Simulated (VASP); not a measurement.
A run of VASP 6.6.1 is set up as follows.

The input INCAR:

```
PREC = Accurate ; ENCUT = 400
EDIFF = 1E-6 ; ISMEAR = 0
SIGMA = 0.01 ; LREAL = F
LASPH = T ; NELM = 60
ALGO = Normal ; ISIF = 2
LWAVE = F ; LCHARG = F
GGA = RP ; ISYM = 0
```

KPOINTS

```
Automatic mesh
0
Gamma
  1 1 1
```

Contents of POSCAR:

```
H4C                                     
1.0
   12.2281593986      0.0000000000      0.0000000000
    0.0000000000     12.7281593986      0.0000000000
    0.0000000000      0.0000000000     13.2281593986
  C               H             
     1     4
Selective dynamics
Direct
     0.4999999746000015    0.5039282365999966    0.5000000189000033   F   F   F
     0.5175708269184045    0.4283349468105569    0.5363496100524913   T   T   T
     0.5626918526272578    0.5613365026359454    0.5215855742804186   T   T   T
     0.4194438229631525    0.5320815085159358    0.5244263268415585   T   T   T
     0.5002936827272529    0.4939601887540403    0.4176372127277979   T   T   T
```

Potentials or basis: VASP PAW PBE potentials, release 64 (C, H).

Launch:

```bash
$ cat potpaw_PBE.64/C/POTCAR potpaw_PBE.64/H/POTCAR > POTCAR
$ mpirun -np 1 vasp_gam > vasp.out
```

(1) What does it give for the largest force?

(2) What does it give for the gap between the frontier levels?

Results:

(1) 0.049 eV/Å.

(2) 8.83 eV.

Caveat: the PAW data sets were made with another functional, which shifts forces and pressure a little.

Run time: the RPBE single point behind this (5 atoms in its input) took 43 s on one MPI rank of AMD EPYC 9R45 (Zen 5). The host was shared with other jobs, which can slow a run.
